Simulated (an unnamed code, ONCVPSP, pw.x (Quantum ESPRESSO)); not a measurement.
## From atom to crystal: ONCV potential for zirconium (Zr)

ONCVPSP 4.0.1.1 (patched build) input, shortened (lines: element, Z, core and valence counts, functional; n l f; lmax; l rc ep ncon nbas qcut; lloc lpopt rc5 dvloc0; l nproj debl; icmod fcfact rcfact), PBE, scalar-relativistic:

```
  Zr 40.00    6    4        4      upf
    1    0    2.00
    2    0    2.00
    2    1    6.00
    3    0    2.00
    3    1    6.00
    3    2   10.00
    4    0    2.00
    4    1    6.00
    4    2    2.00
    5    0    2.00
    2
    0    2.15    0.00    4    7    6.30
    1    2.25    0.00    4    7    5.40
    2    1.58    0.00    4    7    4.20
    4    2    1.40    6.00
    0    2    2.10
    1    2    2.40
    2    2    1.30
    1    0.30    0.00
```

Atomic tests: cutoffs needed: 43 Ha and 65 Ha (the cutoffs (Ha) at which the residual kinetic energy of the hardest occupied pseudo-wave falls to 1 and 0.1 mHa per electron); ghost test: no bound ghost flagged; no localised positive-energy state flagged; largest excitation error: -47 meV (all-electron minus pseudo) for 4s2 4p5 4d2 5s2, out of 4 test configurations.

Crystal test: bcc Zr in pw.x 7.5, no spin, 13³ k-points, Fermi–Dirac smearing 0.01 Ry, cutoffs 150/600 Ry. The lattice is a test structure that the element need not adopt, and mesh and smearing are coarse.

pw.x input:

```
&control
  calculation='scf', prefix='x', pseudo_dir='./', outdir='./tmp', tstress=.true., disk_io='none'
/
&system
  ibrav=0, nat=1, ntyp=1, ecutwfc=150, ecutrho=600, nbnd=14,
  occupations='smearing', smearing='fd', degauss=0.01
/
&electrons
  conv_thr=1e-09, mixing_beta=0.4, electron_maxstep=70
/
ATOMIC_SPECIES
Zr 1.0 Zr.UPF
CELL_PARAMETERS angstrom
  -1.79344322 1.79344322 1.79344322
  1.79344322 -1.79344322 1.79344322
  1.79344322 1.79344322 -1.79344322
ATOMIC_POSITIONS crystal
Zr 0.0000 0.0000 0.0000
K_POINTS automatic
13 13 13 0 0 0
```

```bash
pw.x < Zr.scf.in > Zr.scf.out
```

Q: How does the run end?

A: It converges; the pressure is -0.19 GPa against -0.34 GPa from all-electron LAPW. The free energy does not fall steadily as the cutoff rises, most likely since the density grid, which shrinks with it, is too coarse for the model core; the lower cutoffs are not converged. The log shows:

```
     number of electrons       =        12.00
     number of Kohn-Sham states=           14
     kinetic-energy cutoff     =     150.0000  Ry
     charge density cutoff     =     600.0000  Ry
     scf convergence threshold =      1.0E-09
     Exchange-correlation= PBE
     number of k points=    84  Fermi-Dirac smearing, width (Ry)=  0.0100
     iteration #  1     ecut=   150.00 Ry     beta= 0.40
     total energy              =    -111.10099665 Ry
     estimated scf accuracy    <       0.01274357 Ry
     iteration #  2     ecut=   150.00 Ry     beta= 0.40
     total energy              =    -111.10151290 Ry
     estimated scf accuracy    <       0.00147092 Ry
     iteration #  3     ecut=   150.00 Ry     beta= 0.40
     total energy              =    -111.10175751 Ry
     estimated scf accuracy    <       0.00007958 Ry
     iteration #  4     ecut=   150.00 Ry     beta= 0.40
     total energy              =    -111.10176175 Ry
     estimated scf accuracy    <       0.00000333 Ry
     iteration #  5     ecut=   150.00 Ry     beta= 0.40
     total energy              =    -111.10176140 Ry
     estimated scf accuracy    <       0.00000084 Ry
     iteration #  6     ecut=   150.00 Ry     beta= 0.40
     total energy              =    -111.10176157 Ry
     estimated scf accuracy    <          2.2E-09 Ry
     iteration #  7     ecut=   150.00 Ry     beta= 0.40
     the Fermi energy is    13.8166 ev
!    total energy              =    -111.10176157 Ry
     estimated scf accuracy    <          3.9E-10 Ry
     smearing contrib. (-TS)   =      -0.00848655 Ry
     The total energy is F=E-TS. E is the sum of the following terms:
     one-electron contribution =     -18.56982382 Ry
     hartree contribution      =      14.36370765 Ry
     xc contribution           =     -29.57355576 Ry
     ewald contribution        =     -77.31360309 Ry
     convergence has been achieved in   7 iterations
          total   stress  (Ry/bohr**3)                   (kbar)     P=       -1.89
     Message from routine punch:
     Nothing written, as per user request (disk_io='none')
```

One of the runs behind this, made with ONCVPSP, took 5.7 s (wall time) on one thread of Arm Neoverse N1. The command was `oncvpsp.x < Zr.dat > Zr.out`. The machine was shared with other jobs.
